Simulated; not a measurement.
# In3NiO6: converged, but where?

In3NiO6 is taken as a cell of a measured crystal with one cation replaced (not relaxed), 10 atoms in the cell. One In of COD entry 4343793 is replaced by Ni, with no charge compensation.

Theory: DFT, r2SCAN+U, PAW, plane waves, scalar-relativistic (development build ahead of 0.2.0).

```yaml
crystal:
  lattice:
    - [2.7434997, 1.58396029, 4.83667]
    - [-2.7434997, 1.58396029, 4.83667]
    - [0.0, -3.16792058, 4.83667]
  atoms:
    - { symbol: In, position: [0.35731, 0.35731, 0.35731] }
    - { symbol: Ni, position: [0.14269, 0.14269, 0.14269], spin: 0.06 }
    - { symbol: In, position: [0.64269, 0.64269, 0.64269] }
    - { symbol: In, position: [0.85731, 0.85731, 0.85731] }
    - { symbol: O, position: [0.548, 0.952, 0.25] }
    - { symbol: O, position: [0.25, 0.548, 0.952] }
    - { symbol: O, position: [0.952, 0.25, 0.548] }
    - { symbol: O, position: [0.452, 0.048, 0.75] }
    - { symbol: O, position: [0.75, 0.452, 0.048] }
    - { symbol: O, position: [0.048, 0.75, 0.452] }
  symmetry: { detect: false, time_reversal: true }
magnetization:
  spin_polarized: true
hamiltonian:
  xc: r2scan
  pseudopotentials: { kind: paw }
  hubbard:
    sites:
      - { site: 1, l: d, u_eff: 6.2, starting_ns: [{ spin: up, occupation_matrix: s1up }, { spin: down, occupation_matrix: s1down }] }
    occupation_matrices:
      s1up:
        matrix:
          - [0.999999, 0.0, 0.0, 0.0, 0.0]
          - [0.0, 0.999999, 0.0, 0.0, 0.0]
          - [0.0, 0.0, 0.999999, 0.0, 0.0]
          - [0.0, 0.0, 0.0, 0.999999, 0.0]
          - [0.0, 0.0, 0.0, 0.0, 0.999999]
      s1down:
        matrix:
          - [0.999999, 0.0, 0.0, 0.0, 0.0]
          - [0.0, 0.999999, 0.0, 0.0, 0.0]
          - [0.0, 0.0, 1.0e-06, 0.0, 0.0]
          - [0.0, 0.0, 0.0, 0.999999, 0.0]
          - [0.0, 0.0, 0.0, 0.0, 1.0e-06]
basis:
  ecutwfc: 500
kpoints:
  mp_grid: { grid: [2, 2, 2] }
scf:
  occupations: { method: fermi_dirac, width: 0.01 }
  lower_state_search: "off"
  max_iter: 200
output:
  forces: true
  stress: true
```

The run was started with:
```sh
dft run input.yaml --threads 4 --pin off --max-ram 9216MiB --backend cpu --events-out ev --progress --plain --runs-dir out
```

It took 3.5 min on 4 threads of Intel(R) Xeon(R) Platinum 8488C (Sapphire Rapids) (shared host), peak memory 1.2 GiB.

The end of the output:

```
SCF converged after 66 iterations
Stability not told: the lowest value that the SCF's own minimisation read on its close, 6.6e-2 (residual 3.4e-3), is positive but too near zero to vouch for directions that it does not look along: no lower mode is shown, and none is ruled out
Magnetization: 2.9999 μB (48.0000 up, 45.0000 down)
Absolute magnetization: 3.1830 μB (∫|ρ↑−ρ↓|, with the PAW one-centre terms)
Spin contamination: 0.0066 ħ² per cell (⟨S²⟩ above its minimum at these occupations)
Per-site moments (μB) at R_I (Å): [(0.0131, 0.8730), (1.8025, 0.8730), (0.0061, 0.8730), (0.0114, 0.8730), (0.1604, 0.8730), (0.1604, 0.8730), (0.1604, 0.8730), (0.2114, 0.8730), (0.2114, 0.8730), (0.2114, 0.8730)]
Free energy (F): -26090.082559 eV
Harris-Foulkes:  -26090.082559 eV  (|F-HF|=1.13e-8)
Internal energy: -26090.081484 eV  (E = F + TS)
E sigma→0 (E₀):  -26090.082022 eV
Entropy (-TS):   -0.001075 eV (-0.107 meV/atom)
Fermi energy:    7.912318 eV
--- Specified on-site occupations, and those of the state reported ---
  electrons in the specified blocks: 8.0000 specified, 8.1445 found
  site 1 (l=d) ↓: largest change of an orbital's occupation 0.9907; electrons 3.0000 specified, 3.1527 found; spectral distance 0.1221
  site 1 (l=d) ↑: largest change of an orbital's occupation 0.0026; electrons 5.0000 specified, 4.9918 found; spectral distance 0.0041
--- Forces (eV/Å), atoms counted from 1 ---
  atom   1  In    -0.00006075     0.00006470    -0.43440710
  atom   2  Ni    -0.00002043     0.00003910     0.37826659
  atom   3  In    -0.00002977    -0.00002458     0.15331709
  atom   4  In     0.00010749    -0.00004305    -0.43191826
  atom   5  O     -0.28124025     0.01541242    -0.12275041
  atom   6  O      0.12726227    -0.25127375    -0.12273832
  atom   7  O      0.15397608     0.23586477    -0.12274070
  atom   8  O     -0.15689707    -0.39043701     0.23431426
  atom   9  O      0.41656570     0.05933544     0.23433218
  atom  10  O     -0.25966845     0.33106620     0.23430120
--- Stress (GPa, compression-positive) ---
       -4.346109      -0.000036      -0.000106
        0.000028      -4.346214      -0.000058
       -0.000157      -0.000027      -5.398584
  P = ⅓ Tr σ = -4.6970 GPa (-46.970 kbar)
```

The mesh is coarse, so energy differences (and at times their sign) aren't converged.

A static U favours moments and orbital order; the result depends on U and need not be the measured state. With one magnetic atom in the cell its copies can only be parallel; orders in a larger cell may lie lower.

Site moments are taken inside atomic spheres and don't add up to the total.

Eigenvalues of the Hubbard occupation matrices: Ni2 up 1.00 1.00 1.00 1.00 1.00, down 0.09 0.09 0.99 1.00 1.00.

Has the SCF ended in the lowest solution? If not, by how much is it too high?

No, on this mesh. A state 11.3 meV/atom (0.113 eV per cell) lower exists in this cell: spin-polarised with opposed moments on main-group atoms, site moments Ni2 1.74, O5 -0.12, O6 -0.12, O7 -0.12, O8 -0.15, O9 -0.15, O10 -0.15 μB, total 1.00 μB per cell, no gap on the k-mesh. It was reached from: usual moment, default search for lower states [Ni2 2.00 μB]; the moments in brackets, symmetry off, plain SCF [Ni2 0.06 μB]. Its occupation eigenvalues are Ni2 up 0.98 0.98 1.00 1.00 1.00, down 0.09 0.09 1.00 1.00 1.00. The wrong state matters: forces differ by up to 0.42 eV/Å (largest force 0.79 there, 0.48 eV/Å here). States within about 5 meV/atom are too close for this mesh, smearing and search to settle their order. Only collinear orders within this cell were tried; the true ground state may need a larger cell.
